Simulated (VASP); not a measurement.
# SnGe31 (I-43m) in VASP: band structure with PBEsol

Aim: the band structure of SnGe31 with PBEsol.

All numbers are computed with VASP 6.6.1; they aren't measurements. Logs are shortened: lines on timing, memory, paths and dates and some standing lists are left out, and cuts for length are marked.

### Step 1. Starting point

The structure is cubic, space group I-43m (No. 217). The conventional cell has a = 11.405 Å, b = 11.405 Å, c = 11.405 Å, α = 90.00°, β = 90.00°, γ = 90.00°. Sn (site symmetry -43m) has 4 Ge at 2.60 Å as nearest neighbours. Ge (site symmetry m) is surrounded by 4 Ge at 2.45 to 2.47 Å. Around Ge (site symmetry -42m) lie 4 Ge at 2.45 Å. Ge (site symmetry 3m) has 3 Ge at 2.45 Å and 1 Sn at 2.60 Å as nearest neighbours. Ge (site symmetry m) is surrounded by 4 Ge at 2.45 to 2.47 Å.

The cell was built by a generator and needn't be a form met in nature.

### Step 2. Band structure, PBEsol

Contents of INCAR:

```
SYSTEM = SnGe31
PREC = Accurate ; ENCUT = 520
EDIFF = 1E-7 ; ISMEAR = 0
SIGMA = 0.03 ; LREAL = .False.
LASPH = .True. ; NELM = 80
ALGO = Fast ; ISIF = 2
LWAVE = .False. ; LCHARG = .False.
GGA = PS ; NBANDS = 246
ICORELEVEL = 1 ; KPAR = 8
```

Contents of KPOINTS:

```
Automatic mesh
0
Gamma
  4 4 4
  0 0 0
```

Contents of POSCAR:

```
SnGe31                                  
1.0
    5.7022664877     -5.7022664877      5.7022664877
    5.7022664877      5.7022664877     -5.7022664877
   -5.7022664877      5.7022664877      5.7022664877
  Sn              Ge            
     1    31
Direct
     0.2500000000000000    0.7500000000000000    0.0000000000000000
     0.5015584549226749    0.4976377705978478    0.0000000000000000
     0.7500000000000000    0.2500000000000000    0.0000000000000000
     0.9976377705978478    0.7500000000000000    0.2515584549226749
     0.9976377705978478    0.0015584549226749    0.0000000000000000
     0.2500000000000000    0.4976377705978478    0.2515584549226749
     0.5023622294021522    0.2539206843248271    0.2523622294021522
     0.7500000000000000    0.7500000000000000    0.5000000000000000
     0.7539206843248271    0.0023622294021522    0.2523622294021522
     0.9984415450773251    0.4984415450773251    0.4960793156751729
     0.2500000000000000    0.2500000000000000    0.5000000000000000
     0.5015584549226749    0.7500000000000000    0.7476377705978478
     0.5023622294021522    0.0023622294021522    0.5039206843248271
     0.7460793156751729    0.4984415450773251    0.7484415450773251
     0.9984415450773251    0.2460793156751729    0.7484415450773251
     0.2500000000000000    0.0015584549226749    0.7476377705978478
     0.5130180161343397    0.0130180161343397    0.2630180161343397
     0.7487198109736150    0.7500000000000000    0.2510385542779032
     0.9989614457220969    0.4989614457220968    0.2476812566957189
     0.2500000000000000    0.0010385542779032    0.4987198109736150
     0.2500000000000000    0.2487198109736149    0.2510385542779032
     0.5010385542779031    0.7500000000000000    0.4987198109736150
     0.7512801890263850    0.5023187433042812    0.5012801890263850
     0.9989614457220969    0.9976812566957188    0.7489614457220969
     0.0023187433042811    0.2512801890263850    0.5012801890263850
     0.2500000000000000    0.7500000000000000    0.7369819838656603
     0.4976812566957189    0.4989614457220968    0.7489614457220969
     0.7487198109736150    0.0010385542779032    1.0000000000000000
     0.7512801890263850    0.2512801890263850    0.7523187433042812
     0.9869819838656603    0.7500000000000000    1.0000000000000000
     0.2500000000000000    0.4869819838656603    0.0000000000000000
     0.5010385542779031    0.2487198109736149    0.0000000000000000
```

Contents of KPOINTS_OPT:

```
explicit points
4
Reciprocal
 0.0000000000  0.0000000000  0.0000000000 1
 0.5000000000 -0.5000000000  0.5000000000 1
 0.2500000000  0.2500000000  0.2500000000 1
 0.0000000000  0.0000000000  0.5000000000 1
```

Potentials or basis: VASP PAW PBE potentials, release 64 (Sn_d, Ge_d).

Run with:

```bash
cat potpaw_PBE.64/Sn_d/POTCAR potpaw_PBE.64/Ge_d/POTCAR > POTCAR
mpirun -np 8 vasp_std > vasp.out
```

OUTCAR:

```text
SYSTEM = SnGe31
   PREC = Accurate
   ENCUT = 520
   EDIFF = 1E-7
   ISMEAR = 0
   LREAL = .False.
   LASPH = .True.
   NELM = 80
   ISIF = 2
   GGA = PS

 ion  position               nearest neighbor table
   1  0.250  0.750  0.000-  17 2.60  26 2.60  30 2.60  31 2.60
   2  0.502  0.498  0.000-  31 2.45  32 2.46  18 2.47  27 2.47
   3  0.750  0.250  0.000-  28 2.45  32 2.45  19 2.45  29 2.45
   4  0.998  0.750  0.252-  30 2.45  18 2.46  20 2.47  19 2.47
   5  0.998  0.002  0.000-  30 2.45  28 2.46  21 2.47  24 2.47
   6  0.250  0.498  0.252-  31 2.45  21 2.46  22 2.47  19 2.47
[... 24 lines left out ...]
  31  0.250  0.487  0.000-   2 2.45   6 2.45  15 2.45   1 2.60
  32  0.501  0.249  0.000-   3 2.45   2 2.46  16 2.47   7 2.47

  LATTYP: Found a body centered cubic cell.
 ALAT       =    11.4045329754

  Lattice vectors:

 A1 = (   5.7022664877,  -5.7022664877,   5.7022664877)
 A2 = (   5.7022664877,   5.7022664877,  -5.7022664877)
 A3 = (  -5.7022664877,   5.7022664877,   5.7022664877)

Analysis of symmetry for initial positions (statically):
=====================================================================
 Subroutine PRICEL returns:
 Original cell was already a primitive cell.

 Routine SETGRP: Setting up the symmetry group for a
 body centered cubic supercell.

 Subroutine GETGRP returns: Found 24 space group operations
 (whereof  2 operations were pure point group operations)
 out of a pool of 48 trial point group operations.

The static configuration has the point symmetry C_1h.
 The point group associated with its full space group is T_d .

Analysis of symmetry for dynamics (positions and initial velocities):
=====================================================================
 Subroutine PRICEL returns:
 Original cell was already a primitive cell.

 Routine SETGRP: Setting up the symmetry group for a
 body centered cubic supercell.

 Subroutine GETGRP returns: Found 24 space group operations
 (whereof  2 operations were pure point group operations)
 out of a pool of 48 trial point group operations.

The dynamic configuration has the point symmetry C_1h.
 The point group associated with its full space group is T_d .

 Subroutine INISYM returns: Found 24 space group operations
 (whereof  2 operations are pure point group operations),
 and found     1 'primitive' translations

----------------------------------------------------------------------------------------

                                     Primitive cell

  volume of cell :     741.6560

  direct lattice vectors                    reciprocal lattice vectors
     5.702266488 -5.702266488  5.702266488     0.087684432  0.000000000  0.087684432
     5.702266488  5.702266488 -5.702266488     0.087684432  0.087684432  0.000000000
    -5.702266488  5.702266488  5.702266488     0.000000000  0.087684432  0.087684432

  length of vectors
     9.876615275  9.876615275  9.876615275     0.124004513  0.124004513  0.124004513

  position of ions in fractional coordinates (direct lattice)
     0.250000000  0.750000000  0.000000000
     0.501558455  0.497637771  0.000000000
     0.750000000  0.250000000  0.000000000
     0.997637771  0.750000000  0.251558455
     0.997637771  0.001558455  0.000000000
     0.250000000  0.497637771  0.251558455
[... 24 lines left out ...]
     0.250000000  0.486981984  0.000000000
     0.501038554  0.248719811  0.000000000

  ion indices of the primitive-cell ions
   primitive index   ion index
                 1           1
                 2           2
                 3           3
                 4           4
                 5           5
                 6           6
[... 24 lines left out ...]
                31          31
                32          32

----------------------------------------------------------------------------------------

 KPOINTS: Automatic mesh

Automatic generation of k-mesh.
 Grid dimensions read from file:
 generate k-points for:    4    4    4

 Generating k-lattice:

  Cartesian coordinates                     Fractional coordinates (reciprocal lattice)
     0.021921108  0.000000000  0.021921108     0.250000000  0.000000000  0.000000000
     0.021921108  0.021921108  0.000000000     0.000000000  0.250000000  0.000000000
     0.000000000  0.021921108  0.021921108     0.000000000  0.000000000  0.250000000

  Length of vectors
     0.031001128  0.031001128  0.031001128

  Shift w.r.t. Gamma in fractional coordinates (k-lattice)
     0.000000000  0.000000000  0.000000000

 Subroutine IBZKPT returns following result:
 ===========================================

 Found      8 irreducible k-points:

 Following reciprocal coordinates:
            Coordinates               Weight
  0.000000  0.000000  0.000000      1.000000
  0.250000  0.000000  0.000000     12.000000
  0.500000  0.000000  0.000000      6.000000
  0.250000  0.250000  0.000000     24.000000
  0.250000  0.250000  0.250000      2.000000
 -0.250000  0.250000  0.250000      6.000000
  0.500000  0.500000  0.250000     12.000000
  0.500000  0.500000  0.500000      1.000000
   k-points           NKPTS =      8   k-points in BZ     NKDIM =      8   number of bands    NBANDS=    246
   number of dos      NEDOS =    301   number of ions     NIONS =     32
   total plane-waves  NPLWV = 512000
   dimension x,y,z NGX =    80 NGY =   80 NGZ =   80
   dimension x,y,z NGXF=   160 NGYF=  160 NGZF=  160
   ions per type =               1  31
   NGX,Y,Z   is equivalent  to a cutoff of  13.47, 13.47, 13.47 a.u.
   NGXF,Y,Z  is equivalent  to a cutoff of  26.93, 26.93, 26.93 a.u.
 SYSTEM =  SnGe31
   PREC   = accura    normal or accurate (medium, high low for compatibility)
   ISTART =      0    job   : 0-new  1-cont  2-samecut
   ICHARG =      2    charge: 1-file 2-atom 10-const
   ISPIN  =      1    spin polarized calculation?
   LNONCOLLINEAR =      F non collinear calculations
   LSORBIT =      F    spin-orbit coupling
   LASPH  =      T    aspherical Exc in radial PAW
   ENCUT  =  520.0 eV  38.22 Ry    6.18 a.u.  18.36 18.36 18.36*2*pi/ulx,y,z
   NELM   =     80;   NELMIN=  2; NELMDL= -5     # of ELM steps
   EDIFF  = 0.1E-06   stopping-criterion for ELM
   LREAL  =      F    real-space projection
   EDIFFG = 0.1E-05   stopping-criterion for IOM
   NSW    =      0    number of steps for IOM
   IBRION =     -1    ionic relax: 0-MD 1-quasi-New 2-CG
   NFREE  =      0    steps in history (QN), initial steepest desc. (CG)
   ISIF   =      2    stress and relaxation
   ISYM   =      2    0-nonsym 1-usesym 2-fastsym
   POTIM  = 0.5000    time-step for ionic-motion
   TEBEG  =    0.0;   TEEND  =   0.0 temperature during run
   PSTRESS=    0.0 pullay stress
   NELECT =     448.0000    total number of electrons
   NUPDOWN=      -1.0000    fix difference up-down
   EMIN   =  10.00;   EMAX   =-10.00  energy-range for DOS
   EFERMI =   0.00;   METHOD = LEGACY
   ISMEAR =     0;   SIGMA  =   0.03  broadening in eV -4-tet -1-fermi 0-gaus
   EFERMI_NEDOS =   21; number of points for ismear=-14 and -15
   IALGO  =     68    algorithm
   IMIX   =      4    mixing-type and parameters
     AMIX     =   0.40;   BMIX     =  1.00
     AMIX_MAG =   1.60;   BMIX_MAG =  1.00
  volume/ion in A,a.u.               =      23.18       156.40
  Fermi-wavevector in a.u.,A,eV,Ry     =   1.383885  2.615163 26.057029  1.915138
  Thomas-Fermi vector in A             =   2.508441
   LORBIT       =      0    0 simple, 1 ext, 2 COOP (PROOUT), +10 PAW based schemes
   GGA     = PS    functional components
   LHFCALC =     F    Hartree Fock is set to
   AEXX    =    0.0000 exact exchange contribution
   IVDW    =     0    specifies the selected vdW correction
   LEPSILON=     F    determine dielectric tensor
   LRPA    =     F    only Hartree local field effects (RPA)
 non-spin polarized calculation
 RMM-DIIS sequential band-by-band and
 Gauss-broadening in eV      SIGMA  =   0.03
  energy-cutoff  :      520.00
  volume of cell :      741.66
 maximum number of plane-waves:     20004
 NGX is ok and might be reduce to    80
   NGX = 37   NGY = 37   NGZ = 37

 number of electron     447.9999918 magnetization

 Free energy of the ion-electron system (eV)
  ---------------------------------------------------
  ext. energy  EPLUGINS =         0.00000000
  ---------------------------------------------------
  free energy    TOTEN  =      -157.06410251 eV

  energy without entropy =     -157.06270331  energy(sigma->0) =     -157.06340291

 the core state eigenenergies are
   1-  1s -28997.9537  2s  -4369.4876  2p  -3921.1048  3s   -835.6971  3p   -689.2446
       3d   -463.9629  4s   -124.5658  4p    -80.3375
   2-  1s -10950.3432  2s  -1362.1549  2p  -1189.0189  3s   -159.0005  3p   -106.1274

   3-  1s -10950.3071  2s  -1362.1242  2p  -1188.9877  3s   -158.9711  3p   -106.0981

   4-  1s -10950.3432  2s  -1362.1549  2p  -1189.0189  3s   -159.0005  3p   -106.1274

   5-  1s -10950.3432  2s  -1362.1549  2p  -1189.0189  3s   -159.0005  3p   -106.1274

   6-  1s -10950.3432  2s  -1362.1549  2p  -1189.0189  3s   -159.0005  3p   -106.1274

   7-  1s -10950.3432  2s  -1362.1549  2p  -1189.0189  3s   -159.0005  3p   -106.1274
[... 45 lines left out ...]
  30-  1s -10950.2486  2s  -1362.0710  2p  -1188.9340  3s   -158.9145  3p   -106.0415

  31-  1s -10950.2486  2s  -1362.0710  2p  -1188.9340  3s   -158.9145  3p   -106.0415

  32-  1s -10950.3404  2s  -1362.1526  2p  -1189.0166  3s   -158.9976  3p   -106.1245

 E-fermi :   4.8205     XC(G=0): -10.0482

 val. band max:        4.7347018093   @ k =   0.2500   0.0000   0.0000
 cond. band min:       4.8244507697   @ k =   0.0000   0.0000   0.0000
 fundamental gap:      0.0897489604
 Fermi energy:         4.8205315572

 k-point     1 :       0.0000    0.0000    0.0000
  band No.  band energies     occupation
      1     -19.9906      2.00000
      2     -19.9849      2.00000
      3     -19.9849      2.00000
      4     -19.9849      2.00000
      5     -19.9844      2.00000
      6     -19.9844      2.00000
[... 1901 lines left out ...]
    235       7.3985      0.00000
    236       7.3986      0.00000
 [bands above 236 left out]

------------------------ aborting loop because EDIFF is reached ----------------------------------------

  FORCE on cell =-STRESS in cart. coord.  units (eV):
  Direction    XX          YY          ZZ          XY          YZ          ZX
  --------------------------------------------------------------------------------------
  -------------------------------------------------------------------------------------
  Total       -0.0579132     -0.0579132     -0.0579132     -0.0000000      0.0000000     -0.0000000
  in kB       -0.1251082     -0.1251082     -0.1251082     -0.0000000      0.0000000     -0.0000000
  external PRESSURE =      -0.1251082 kB  Pullay stress =       0.0000000 kB

 VOLUME and BASIS-vectors are now :
 -----------------------------------------------------------------------------
  energy-cutoff  :      520.00
  volume of cell :      741.66
      direct lattice vectors                 reciprocal lattice vectors
     5.702266488 -5.702266488  5.702266488     0.087684432  0.000000000  0.087684432
     5.702266488  5.702266488 -5.702266488     0.087684432  0.087684432  0.000000000
    -5.702266488  5.702266488  5.702266488     0.000000000  0.087684432  0.087684432

 POSITION                                       TOTAL-FORCE (eV/Angst)
 -----------------------------------------------------------------------------------
      5.70227      2.85113     -2.85113         0.000000      0.000000     -0.000000
      5.69768     -0.02236      0.02236         0.003827     -0.000599      0.000599
      5.70227     -2.85113      2.85113         0.000000      0.000000     -0.000000
      8.53104      0.02236      2.84655        -0.000599      0.000599      0.003827
      5.69768     -5.67991      5.67991         0.003827      0.000599     -0.000599
      2.82878      2.84655      0.02236        -0.000599      0.003827      0.000599
[... 24 lines left out ...]
      4.20247      1.35133     -1.35133        -0.001776     -0.001776      0.001776
      4.27532     -1.43879      1.43879         0.003426      0.000459     -0.000459
 -----------------------------------------------------------------------------------
    total drift:                                0.000002      0.000000      0.000000

  FREE ENERGIE OF THE ION-ELECTRON SYSTEM (eV)
  ---------------------------------------------------
  free  energy   TOTEN  =      -157.0641025109 eV

  energy  without entropy=     -157.0627033125  energy(sigma->0) =     -157.06340291
```

Run time: 38 min. Hardware: 8 MPI ranks of Intel Xeon Platinum 8559C (Emerald Rapids), shared host; peak memory 2.3 GiB.

Results:

| Quantity | Value |
| --- | --- |
| Free energy | -157.0641 eV |
| Pressure | 0.0 GPa |
| Largest force | 0.004 eV/Å |
| Band gap along the path | none (metal or under the smearing width) |

Forces in eV/Å, atoms in the order of the input:
```
Sn   0.000  0.000  0.000
Ge   0.004 -0.001  0.001
Ge   0.000  0.000  0.000
Ge  -0.001  0.001  0.004
Ge   0.004  0.001 -0.001
Ge  -0.001  0.004  0.001
Ge   0.001  0.001 -0.004
Ge   0.000  0.000  0.000
Ge   0.001 -0.004  0.001
Ge  -0.004 -0.001 -0.001
Ge   0.000  0.000  0.000
Ge   0.001 -0.001  0.004
Ge  -0.004  0.001  0.001
Ge  -0.001 -0.004 -0.001
Ge  -0.001 -0.001 -0.004
Ge   0.001  0.004 -0.001
Ge   0.002  0.002  0.002
Ge   0.000  0.000  0.003
Ge  -0.003  0.000  0.000
Ge   0.000  0.003  0.000
Ge   0.000  0.003  0.000
Ge   0.000  0.000  0.003
Ge   0.000  0.000 -0.003
Ge   0.000  0.000 -0.003
Ge   0.000 -0.003  0.000
Ge   0.002 -0.002 -0.002
Ge   0.000 -0.003  0.000
Ge   0.003  0.000  0.000
Ge  -0.003  0.000  0.000
Ge  -0.002  0.002 -0.002
Ge  -0.002 -0.002  0.002
Ge   0.003  0.000  0.000
```

Core levels (eV, on the scale of the bands):
```csv
atom,levels
1 Sn,"1s -28998.0, 2s -4369.5, 2p -3921.1, 3s -835.7, 3p -689.2, 3d -464.0, 4s -124.6, 4p -80.3"
2 Ge,"1s -10950.3, 2s -1362.2, 2p -1189.0, 3s -159.0, 3p -106.1"
3 Ge,"1s -10950.3, 2s -1362.1, 2p -1189.0, 3s -159.0, 3p -106.1"
4 Ge,"1s -10950.3, 2s -1362.2, 2p -1189.0, 3s -159.0, 3p -106.1"
5 Ge,"1s -10950.3, 2s -1362.2, 2p -1189.0, 3s -159.0, 3p -106.1"
6 Ge,"1s -10950.3, 2s -1362.2, 2p -1189.0, 3s -159.0, 3p -106.1"
```

Caveat: the PAW data sets were made with another functional, which shifts forces and pressure a little; spin-orbit coupling is left out, which moves the levels of the heavy elements.
